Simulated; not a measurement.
Theory: DFT PBE, scalar-relativistic, plane waves, PAW. All cells share a 420 eV cutoff and Γ-centred k meshes spaced at most about 0.3 Å⁻¹ (about 0.25 or finer for metals, 2π included). Spin is collinear in cells that carry moments; the others ran without spin or lost their moments.

Temperature and zero-point effects are left out.

Question: Order these relaxed structures of Mg₂Si₃N by energy, lowest first, with the energy over the lowest of them.
A. (parallel moments up to 0.8 μB) Space group P6/mmm (No. 191), hexagonal, a = 4.765 Å, c = 5.289 Å. Mg has 3 Mg at 2.75 Å, 3 N at 2.75 Å and 6 Si at 2.98 Å; around Si lie 4 Si at 2.38 Å and 4 Mg at 2.98 Å; N is surrounded by 6 Mg at 2.75 Å.
B. (no moments) Space group P-3m1 (No. 164), trigonal, a = 3.218 Å, c = 10.209 Å. Mg is surrounded by 3 N at 2.13 Å; Si on a site of symmetry 3m has 3 Si at 2.49 Å; around Si on a site of symmetry -3m lie 6 Si at 2.49 Å; N is surrounded by 6 Mg at 2.13 Å.

Answer: B (0 meV/atom), A (903 meV/atom). Counting Mg or Si atoms around N (for each partner element, those within 1.25 times its shortest distance or 1.15 times the sum of covalent radii, where it is the nearest in units of that sum or under 1.3; the shortest distance is added where it exceeds 1.18 times the sum of covalent radii): B has N 6; A has N 6 from 2.8 Å. B and A both hold Si–Si nets. Both come from invented guesses.

The magnetic state reached may not be the lowest. Cells relaxed within their symmetry can be saddle points. Some candidate types were left out of the draw beforehand, so a known form may be missing.
